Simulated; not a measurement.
Level of theory: DFT PBE, scalar-relativistic, plane waves, PAW. All cells share a 420 eV cutoff and Γ-centred k meshes spaced at most about 0.3 Å⁻¹ (about 0.25 or finer for metals, 2π included). No spin polarisation.

Each guess is relaxed in cell and atoms at zero pressure, on a coarse mesh first where it starts far from rest and then on a converged one. The steps can't lower the symmetry of the start, but it can rise. Energies are static (0 K, no zero-point motion).

Two unrelaxed guesses for Lu3F2:

Guess 1.

```
Lu F
1.0
     4.54924    0.00000    0.00000
     0.00000    4.54924    0.00000
     0.00000    0.00000    4.54924
Lu F
3 2
Direct
  0.50000 0.00000 0.00000
  0.00000 0.50000 0.00000
  0.00000 0.00000 0.50000
  0.00000 0.00000 0.00000
  0.50000 0.50000 0.50000
```

Guess 2.

```
Lu F
1.0
     5.26999    0.00000    0.00000
    -2.63499    4.56394    0.00000
     0.00000    0.00000    3.93473
Lu F
3 2
Direct
  0.50000 0.00000 0.50000
  0.00000 0.50000 0.50000
  0.50000 0.50000 0.50000
  0.00000 0.00000 0.86074
  0.00000 0.00000 0.13926
```

**Question.** Do they relax into the same structure? If not, which is lower?

**Answer.** No. Guess 1 ends lower, by 0.63 eV/atom. Guess 1: Pm-3m at 18.8 Å³/atom → Pm-3m at 23.0 Å³/atom; Guess 2: P6/mmm at 18.9 Å³/atom → P6/mmm at 27.8 Å³/atom. Counting F atoms around Lu (those within 1.25 times the shortest such distance or 1.15 times the sum of covalent radii; the shortest distance is added where it is long for a bond), the end of guess 1 has Lu 2 and the end of guess 2 has Lu 4 from 3.1 Å. End of guess 1. Conventional cell: a = 4.861 Å. Lu has 2 F at 2.43 Å, 4 F at 3.44 Å and 8 Lu at 3.44 Å; F on its first site is surrounded by 6 Lu at 2.43 Å; F on its second site has 12 Lu at 3.44 Å (long contacts). End of guess 2. Conventional cell: a = 5.857 Å, c = 4.682 Å. Lu has 4 Lu at 2.93 Å and 4 F at 3.14 Å; F is surrounded by 1 F at 2.26 Å, 1 F at 2.42 Å and 6 Lu at 3.14 Å.

Ends held by symmetry can be saddle points. Neither end is the lowest form computed: that has space group P-6m2 (No. 187) and lies 0.73 eV/atom below the better end. In Pm-3m, P6/mmm an odd number of electrons in the primitive cell allows no gap without spin; a larger cell or a magnetic state could open one. Some structure types and database cells were kept out of the candidates from the start, so a known form may be missing.
